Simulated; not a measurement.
**(10−10) slabs of wurtzite CdS: levels below vacuum by thickness and ending**

Calculated with an electronic-structure code (density functional theory, PAW, plane waves); no spin–orbit coupling unless a column names it. Both faces alike, 1×1 cell, over 10 Å of vacuum, atoms relaxed with PBEsol at the bulk lattice; levels by HSE06 on a 3×4×1 mesh. Either level can be a surface state, most often on bare faces.

| ending | thickness as cut (Å) | top filled level below vacuum (eV) | lowest empty level below vacuum (eV) | gap (eV) | PBEsol gap (eV) |
| --- | --- | --- | --- | --- | --- |
| bare | 11.9 | 6.54 | 4.17 | 2.38 | 1.34 |
| bare | 19.0 | 6.56 | 4.28 | 2.28 | 1.23 |
| bare | 26.2 | 6.56 | 4.34 | 2.22 | 1.16 |

The gap narrows with thickness almost entirely because the lowest empty level sinks, from 4.17 to 4.34 eV below vacuum, while the top filled level hardly moves. This asymmetry is what confinement would give in CdS: the conduction-band edge is largely Cd 5s in character, dispersive and with a light electron mass, whereas the S 3p valence edge is heavy and responds weakly to slab thickness. A filled level localised on surface sulfur would be equally insensitive, so the steady upper value alone doesn't identify a bulk-like valence edge. That the bare slabs keep an open gap fits the non-polar face, where cation dangling bonds empty into those of the anions.

Even the thinnest slab has a gap slightly below the measured bulk value, although confinement should place it above; the hybrid functional probably underestimates the CdS gap, and surface states may lower it further. The ionisation energy is effectively settled over these thicknesses, but the electron affinity is still rising and shouldn't be read as the thick-slab limit.

Run times: 11 timed runs behind this (inputs of 4 to 32 atoms) took 2.2 to 68 s of wall time each (median 13 s), on one NVIDIA GB200 or GB300 GPU, with 8 threads of Arm Neoverse V2. Among them: PBEsol single point (4 atoms), 2.2 s on one NVIDIA GB300 GPU, with 8 threads; HSE06 single point (4 runs, 4 to 32 atoms), 13 to 68 s each on one NVIDIA GB200 or GB300 GPU, with 8 threads. Each time covers all that its run computed. The hosts were shared, so the times are rough. The program was a development build.
